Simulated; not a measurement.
**Structures of Be3Si: which is lowest?**

Plane-wave DFT with scalar-relativistic PAW potentials, cutoff 420 eV, Γ-centred meshes chosen by cell and gap, Gaussian smearing with energies taken to zero width. Every cell was relaxed (cell and atoms) in a run of its own, within the symmetry of its start. Functional: PBE.

Relaxed structures (starts from databases or built by putting these elements on another compound's sites):
A. Fm-3m, 4 atoms in the computed cell, a = 5.407 Å; sites (symmetry × multiplicity) Be -43m × 8 + m-3m × 4, Si m-3m × 4; start: built
B. Pm-3n, 8 atoms in the computed cell, a = 4.289 Å; sites (symmetry × multiplicity) Be -4m.2 × 6, Si m-3. × 2; start: built
C. Pm-3m, 4 atoms in the computed cell, a = 3.406 Å; sites (symmetry × multiplicity) Be 4/mm.m × 3, Si m-3m × 1; start: built

Problem. Rank them by energy. Could pressure change the order?

Solution.
| structure | group | E − E(lowest) (meV/atom) | V (Å³/atom) | gap on mesh (eV) |
| --- | --- | --- | --- | --- |
| C | Pm-3m | 0.0 | 9.87 | 0.00 |
| B | Pm-3n | 35 | 9.86 | 0.00 |
| A | Fm-3m | 186 | 9.88 | 0.00 |

C is lowest, 35 meV/atom under B. The two lowest differ in volume by under 3 %, too little for a first-order estimate of what pressure does to that pair (other pairs aren't weighed here); with rigid cells even 3 % in favour of the higher one would need about 19 GPa. Other structures may lie lower than all of these, and vibrations aren't counted.

Time and hardware: 3 timed runs behind this (PBE cell relaxation; inputs of 4 to 8 atoms) took 13 to 22 s of wall time each, on one thread of Arm Neoverse V1. Launch command: `dft run input.yaml --threads 1 --pin off --max-ram 2560MiB --backend cpu --events-out ev --progress --plain --runs-dir out`. The hosts were shared, so the times are rough. The program was a development build.
